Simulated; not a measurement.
A crystal relaxed with r2SCAN has space group Pm (No. 6) and a = 5.823 Å, b = 3.602 Å, c = 6.505 Å, β = 91.4°.

```json
{"atom": "La", "site": "1a", "x": "0.7762", "y": "0.0000", "z": "0.3460"}
{"atom": "Lu", "site": "1b", "x": "0.2665", "y": "0.5000", "z": "0.1417"}
{"atom": "Xx", "site": "1a", "x": "0.3124", "y": "0.0000", "z": "0.3310"}
{"atom": "Xx", "site": "1b", "x": "0.6423", "y": "0.5000", "z": "0.1529"}
{"atom": "Xx", "site": "1a", "x": "0.0116", "y": "0.0000", "z": "0.9769"}
{"atom": "Lu", "site": "1b", "x": "0.7537", "y": "0.5000", "z": "0.8313"}
{"atom": "Lu", "site": "1a", "x": "0.2520", "y": "0.0000", "z": "0.6697"}
{"atom": "Xx", "site": "1b", "x": "0.3608", "y": "0.5000", "z": "0.8307"}
{"atom": "Xx", "site": "1a", "x": "0.6339", "y": "0.0000", "z": "0.6733"}
{"atom": "Xx", "site": "1b", "x": "0.9906", "y": "0.5000", "z": "0.5465"}
```

With r2SCAN the valence top lies at Γ and the conduction bottom at D, 4.02 eV higher; the smallest vertical gap, at Γ, is 4.03 eV. Least and direct gap differ so little that the kind isn't settled. A second conduction valley, at Γ, lies only 14 meV higher, so their order isn't settled. HSE06 gives a direct gap of 5.06 eV at Γ. A second conduction valley, at D, lies only 11 meV higher, so their order isn't settled. Meshes: r2SCAN 4×8×4, HSE06 4×4×2. r2SCAN's ε∞ is 4.2, 4.3 and 4.4 along x, y and z.

Task: Which element is Xx?
A. S
B. Se
C. O
D. Te

Result: C. Xx is O: LaLu3O6 on the sites of A-La2O3 (relaxed group Pm). Around La lie 7 O at 2.30–2.79 Å; around Lu lie 6 O at 2.11–2.55 Å; around O lie 3 Lu at 2.19–2.24 Å and 1 La at 2.70 Å; around O lie 2 Lu at 2.19–2.20 Å and 2 La at 2.32 Å; around O lie 5 Lu at 2.47–2.55 Å and 1 La at 2.79 Å; around Lu lie 7 O at 2.18–2.52 Å; around Lu lie 7 O at 2.17–2.48 Å; around O lie 4 Lu at 2.11–2.29 Å (further sites aren't listed).

All values are calculated for a non-magnetic cell, which may be hypothetical.

Spin-orbit coupling is left out.

The meshes of the hybrids are coarse, so their gaps aren't converged to the digits shown.

For a response run the program warns that the ground state's bands aren't all converged, so ε∞ carries an extra error.

Run times: 7 timed runs behind this (inputs of 10 atoms) took 47 s to 4.6 min of wall time each (median 53 s), on 2 threads of AMD EPYC 7R13 (Zen 3), plus one NVIDIA H100 GPU for 3 of the runs. Of these: HSE06 single point, 48 s on one NVIDIA H100 GPU, with 2 threads; r2SCAN single point, 53 s on 2 threads; r2SCAN relaxation, 3.9 min on 2 threads. Launch command of the longest: `dft run input.yaml --threads 2 --pin off --max-ram 20275MiB --backend cpu --events-out ev --progress --plain --runs-dir out`. This isn't a like-for-like benchmark. The hosts were shared, and the program was a development build.
